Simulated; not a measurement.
# Strain and the gap of Mg2SO (ordering on zincblende)

Mg2SO as one 4-atom ordering (P-4m2) on the zincblende lattice, relaxed with r2SCAN in a PAW code. It is tetragonal, P-4m2 (No. 115); a = 3.675 Å, c = 4.884 Å in the conventional setting, 16.49 Å³ an atom. O is surrounded by 4 Mg at 2.06 Å; Mg is surrounded by 2 O at 2.06 Å and 2 S at 2.38 Å; S is surrounded by 4 Mg at 2.38 Å.

The axes x, y and z are those of this cell:
```yaml
crystal:
  lattice:
    - [3.67487, 0.00000, 0.00000]
    - [0.00000, 3.67487, 0.00000]
    - [0.00000, 0.00000, 4.88397]
  atoms:
    - { symbol: O, position: [0.00000, 0.00000, 0.00000] }
    - { symbol: Mg, position: [0.00000, 0.50000, 0.81132] }
    - { symbol: S, position: [0.50000, 0.50000, 0.50000] }
    - { symbol: Mg, position: [0.50000, 0.00000, 0.18868] }
```

Unstrained: The PBE gap is indirect, 1.640 eV (R to Γ), below the direct gap of 1.786 eV at Γ. The r2SCAN gap is indirect, 2.187 eV (R to Γ), below the direct gap of 2.343 eV at Γ. The HSE06 gap is indirect, 2.680 eV (R to Γ), below the direct gap of 2.853 eV at Γ. Meshes: PBE 8×8×6, r2SCAN 8×8×6, HSE06 6×6×4. Strains are changes of length per length. After each strain the atoms were relaxed again with r2SCAN within the symmetry that the strain leaves, so tilts or polar shifts that break it weren't tested; points keep the names that they have in the unstrained zone. Under uniaxial strain the other axes carry as much stress as the strained one: the cell is very soft in shear and may be mechanically unstable. No spin polarisation. The prototype was imposed, so other structures may be more stable.

Changes of the least gap in eV (an overlap counts as a negative gap):
```csv
strain,volume change (%),space group,PBE,r2SCAN,HSE06,"energy rise, r2SCAN (meV/atom)"
"epitaxial +5.76 % in the xy plane, free normal strain -14.87 %",-4.8,P-4m2,+0.920,+1.062,+1.145,5.8
uniaxial -2.73 % along z,-2.7,P-4m2,+0.171,+0.181,+0.183,2.8
```

Epitaxial +5.76 % in the xy plane, free normal strain -14.87 %. HSE06: the gap goes from 2.680 to 3.825 eV (+1.145 eV); it turns from indirect (R → Γ) to direct (Γ). Stress change with r2SCAN, compression positive: xx -0.41, yy -0.41, zz -0.02 GPa.

Uniaxial -2.73 % along z, other directions held. HSE06: the gap goes from 2.680 to 2.863 eV (+0.183 eV). Stress change with r2SCAN, compression positive: xx +2.17, yy +2.17, zz +2.01 GPa.

The meshes of the hybrids are coarse, so their gaps aren't converged to the digits shown.

Wall-clock times with 4 atoms in the input: PBE single point (2 runs), 4.3 to 4.4 s each on 4 threads; PBE band structure, 6 s on 2 threads; r2SCAN single point (3 runs), 9.1 to 9.8 s each on 2 to 4 threads; PBE relaxation, 17 s on 2 threads; r2SCAN relaxation, 26 s on 2 threads; HSE06 single point (3 runs), 53 to 64 s each on 2 to 4 threads. They ran on Arm Neoverse N1 (where recorded). Launch command of the longest: `dft run input.yaml --threads 4 --pin off --max-ram 3686MiB --backend cpu --events-out ev --progress --plain --runs-dir out`. Each time covers all that its run computed. Some hosts were shared, so the times are rough. The program was a development build.
